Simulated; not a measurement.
input.yaml

```yaml
crystal:
  lattice:
    - [-1.7988698422, 2.1911120792, 1.606328766]
    - [2.1911120792, -1.7988698422, 1.606328766]
    - [3.6324965332, 3.6324965332, -0.8879363906]
  atoms:
    - { symbol: Zr, position: [0.0416033148, 0.9583966852, 1.0] }
    - { symbol: Zr, position: [0.7083966852, 0.2916033148, 0.5] }
hamiltonian:
  xc: rpbe
  pseudopotentials:
    kind: paw
    paw:
      Zr: "pseudopotentials/Zr.paw"
basis:
  ecutwfc: 420
  fft_grid_basis: typed
kpoints:
  mp_grid: { grid: [13, 13, 7], shift: [0, 0, 0] }
magnetization:
  spin_polarized: false
scf:
  occupations: { method: fermi_dirac, width: 0.1 }
  lower_state_search: "off"
output:
  stress: true
```

Terminal output

```
Engine: dft, x86_64-unknown-linux-gnu
Pseudopotentials: kind: paw
Pseudopotential: Zr, paw, valence charge 12, recommended cutoff 420 eV (normal) 
Functional definition: RPBE
  parameter kappa = 0.804
  parameter beta = 0.06672455060314922
  exchange = rpbe_x(kappa = kappa, mu = beta*pi^2/3)
  correlation = pbe_c(beta = beta)
Crystal: 2 atoms, lattice volume = 47.953 Å³
Basis set: ecut = 420 eV, 965 PW (Γ)
Bands: 16, of which v1, the nominal top of the filled ones, is band 12 counted from 1 (11 counted from 0)
Symmetry: 4 space group operations
Space group: C2/c (ITA 15), of the structure as read, at distance tolerance 3.6e-5 Å
k-points: 322 of 1183
Non-local potential: Zr, projectors of the file, l = 0: 3, l = 1: 2, l = 2: 2, l = 3: 2
PAW form: soft (Blöchl's): semilocal exchange-correlation on the pseudo side does not see the compensation charge
PAW frozen core: Zr, regenerated for the run's functional, and the local potential with it (the file was generated under x = pbe(κ = 0.804, μ = 0.2195149727645171), c = pbe(β = 0.06672455060314922))
PAW one-centre angular grid: Zr, 590 points (default); XC on 64 Gauss nodes
Initial density: superposition of atomic densities (neutral atoms: chi_scale 0, normalization atom), corrected by the library's trained network
Initial wavefunctions: pseudopotential atomic-orbital guess
Functional: x = rpbe, c = pbe(β = 0.06672455060314922)
SCF iter   1: F=—  HF=-8381.368858 eV  |F-HF|=—  |Δ(HF+E_count)|=         —  Δρ=3.40e-3  dr2=2.51e-3  ethr=1.77e-3  ⟨swp⟩=4.7  Hψ=21848  notcnv=0
SCF iter   2: F=—  HF=-8381.368372 eV  |F-HF|=—  |Δ(HF+E_count)|=   4.86e-4  Δρ=2.05e-3  dr2=1.03e-3  ethr=1.05e-5  ⟨swp⟩=2.8  Hψ=10859  notcnv=0
SCF iter   3: F=—  HF=-8381.368870 eV  |F-HF|=—  |Δ(HF+E_count)|=   4.97e-4  Δρ=3.20e-4  dr2=4.02e-5  ethr=4.30e-6  ⟨swp⟩=2.4  Hψ=7884  notcnv=0
SCF iter   4: F=—  HF=-8381.368863 eV  |F-HF|=—  |Δ(HF+E_count)|=   6.79e-6  Δρ=9.10e-5  dr2=3.86e-6  ethr=1.67e-7  ⟨swp⟩=2.9  Hψ=9120  notcnv=0
iter 5 did not close the SCF: its close was put off for the readings that it lacked (scf_convergence_deferred on its scf_iter line)
SCF iter   5: F=-8381.368863 eV  HF=-8381.368863 eV  |F-HF|=1.02e-8  |Δ(HF+E_count)|=   1.62e-7  Δρ=1.73e-5  dr2=9.30e-8  ethr=1.61e-8  ⟨swp⟩=2.5  Hψ=8248  notcnv=0
SCF iter   6: F=-8381.368863 eV  HF=-8381.368863 eV  |F-HF|=1.56e-9  |Δ(HF+E_count)|=   1.09e-8  Δρ=3.49e-6  dr2=4.65e-9  ethr=3.87e-10  ⟨swp⟩=2.1  Hψ=19664  notcnv=0
SCF 1 converged in 6 iterations: F = -8381.368863 eV  dr2 = 4.65e-9
SCF converged after 6 iterations
Free energy (F): -8381.368863 eV
Harris-Foulkes:  -8381.368863 eV  (|F-HF|=1.56e-9)
Internal energy: -8381.297620 eV  (E = F + TS)
E sigma→0 (E₀):  -8381.333242 eV
Entropy (-TS):   -0.071243 eV (-35.621 meV/atom)
Fermi energy:    13.598778 eV
--- Per-component energies (eV) ---
  E_band       = -204.033195
  E_kinetic    = 663.638522
  E_local      = -1279.411136  (includes V_loc(G=0)·N_el)
  E_nonlocal   = 159.131597
  E_hartree    = 396.267439
  E_xc         = -322.924592
  E_vxc        = -380.494661  (∫ρ·V_xc dr)
  E_paw        = -5921.114987  (= ΣΔE_a)
  E_vpaw       = -159.430599  (= ΣTr[D̂ρ^β])
  E_aug_tail   = 0.000049  (compensation charges beyond the density's cutoff)
  E_ewald      = -2076.729257
  E_core_change = -0.155255  (= ΣΔE_core)
  E_smearing   = -0.071243  (= −TS)
  E_closure    = 0.000000  (closes the sum)
  Σ components = -8381.368863   (vs F -8381.368863, Δ=0.00e0)
--- Stress (GPa, compression-positive) ---
        0.016068       0.015622      -0.010108
        0.015622       0.016068      -0.010108
       -0.010108      -0.010108      -0.076622
  P = ⅓ Tr σ = -0.0148 GPa (-0.148 kbar)
```

The RPBE equation of state behind this (2 atoms in its input) took 3.1 s on 2 threads of Intel Xeon 6975P-C (Granite Rapids). The host was shared, so the time is rough. The program was a development build.
